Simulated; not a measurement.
A crystal relaxed with r2SCAN has space group R3m:H (No. 160) and a = 3.135 Å, c = 30.732 Å.

```
atom  site       x       y       z
  Al    3a  0.0000  0.0000  0.0009
  Al    3a  0.6667  0.3333  0.0825
  Ga    3a  0.3333  0.6667  0.1658
  Ga    3a  0.0000  0.0000  0.2508
  Xx    3a  0.6667  0.3333  0.0208
  Xx    3a  0.3333  0.6667  0.1020
  Xx    3a  0.0000  0.0000  0.1876
  Xx    3a  0.6667  0.3333  0.2729
```

The r2SCAN gap is direct at Γ: 3.07 eV. The HSE06 gap is direct at Γ: 3.87 eV. With PBE the gap is 2.58 eV and direct, at Γ. Meshes: r2SCAN 10×10×10, HSE06 6×6×6, PBE 10×10×10.

Problem. Which element is Xx?
A. P
B. As
C. Sb
D. N

Solution. D. Xx is N: an ordered 8-atom cell of AlGaN2 on the zincblende lattice (R3m). Al has 4 N at 1.88–1.91 Å; Al has 4 N at 1.89–1.91 Å; Ga has 4 N at 1.93–1.96 Å; Ga has 4 N at 1.93–1.94 Å; N has 4 Al at 1.89–1.91 Å; N has 3 Al at 1.91 Å and 1 Ga at 1.96 Å; N has 4 Ga at 1.93–1.94 Å; N has 1 Al at 1.88 Å and 3 Ga at 1.93 Å.

All values are calculated for a non-magnetic cell, which may be hypothetical.

Timing: 6 timed runs behind this (inputs of 8 atoms) took 7.3 s to 2.8 min of wall time each (median 31 s), on 4 threads of AMD EPYC 9R14 (Zen 4). For example: PBE band structure, 7.3 s; HSE06 single point, 2.7 min. The times give a sense of scale, and aren't a controlled comparison. The hosts were shared, and the program was a development build.
